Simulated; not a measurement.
All numbers below come from DFT PBE, scalar-relativistic, plane waves, PAW. All cells share a 420 eV cutoff and Γ-centred k meshes spaced at most about 0.3 Å⁻¹ (about 0.25 or finer for metals, 2π included). Spin is collinear in cells that carry moments; the others ran without spin or lost their moments.

Temperature and zero-point effects are left out.

Compare these two cells of Zn2Si2N, each relaxed at this level.

A. (no moments)

```cif
data_structure
_symmetry_space_group_name_H-M 'I4/mmm'
_symmetry_Int_Tables_number 139
_cell_length_a 3.2520
_cell_length_b 3.2520
_cell_length_c 14.1399
_cell_angle_alpha 90.000
_cell_angle_beta 90.000
_cell_angle_gamma 90.000
_cell_volume 149.53
loop_
_atom_site_label
_atom_site_type_symbol
_atom_site_symmetry_multiplicity
_atom_site_Wyckoff_symbol
_atom_site_fract_x
_atom_site_fract_y
_atom_site_fract_z
_atom_site_occupancy
Zn1 Zn 4 e 0.50000 0.50000 0.08397 1
Si1 Si 4 d 0.50000 0.00000 0.25000 1
N1 N 2 a 0.00000 0.00000 0.00000 1
```

B. (parallel moments up to 0.7 μB)

```cif
data_structure
_symmetry_space_group_name_H-M 'P4/mmm'
_symmetry_Int_Tables_number 123
_cell_length_a 3.5402
_cell_length_b 3.5402
_cell_length_c 7.4476
_cell_angle_alpha 90.000
_cell_angle_beta 90.000
_cell_angle_gamma 90.000
_cell_volume 93.34
loop_
_atom_site_label
_atom_site_type_symbol
_atom_site_symmetry_multiplicity
_atom_site_Wyckoff_symbol
_atom_site_fract_x
_atom_site_fract_y
_atom_site_fract_z
_atom_site_occupancy
Zn1 Zn 2 g 0.00000 0.00000 0.24194 1
Si1 Si 2 e 0.00000 0.50000 0.50000 1
N1 N 1 a 0.00000 0.00000 0.00000 1
```

Task: Which would you expect to be lower, and how large is the difference?

Result: B is lower, by 162 meV/atom. A has space group I4/mmm (No. 139), 15.0 Å³/atom and no gap on its mesh; B has space group P4/mmm (No. 123), 18.7 Å³/atom and no gap. Counting Si or Zn atoms around N (for each partner element, those within 1.25 times its shortest distance or 1.15 times the sum of covalent radii, where it is the nearest in units of that sum or under 1.3; the shortest distance is added where it is long for a bond), A has N 8 from 2.6 Å and B has N 2. A and B both hold Si–Si nets. Their magnetic states differ too, which can make part of the margin. The lower one is the more open, so pressure narrows the difference. Even the lower one lies +0.76 eV/atom against the reference forms of the elements (uncorrected), so neither is stable at this level. Both come from invented guesses. The lowest form computed isn't among them: it has space group P-6m2 (No. 187), 15.0 Å³/atom and lies 0.56 eV/atom below the best shown.

The magnetic state reached may not be the lowest. Cells relaxed within their symmetry can be saddle points. Some structure types and database cells were kept out of the candidates from the start, so a known form may be missing.

B probably wins through its Zn–N contacts. Nitrogen in A sits in a flattened cube of eight zinc atoms at 2.6 Å, far beyond a normal Zn–N bond, whereas in B it has just two zinc neighbours, in a straight line and at short, strongly bonding distance. Two good bonds evidently outweigh eight stretched ones, though the Si nets also differ, being compressed in A and stretched in B relative to elemental silicon. The moment in B would fit nitrogen p states left partly unfilled perpendicular to the Zn–N–Zn axis, but no site-resolved moments are given to confirm this.

Neither cell has any Si–N bonding, the strongest heteronuclear interaction available here, which helps explain why both lie above the elements. Openness as such isn't what favours B: the P-6m2 form is as dense as A yet far lower than either. Even that form stays above the elements, and the real competition is harsher still, since silicon nitride is a very stable compound. The ordering of A and B therefore compares two unfavourable bonding arrangements and doesn't point to a phase likely to be made.
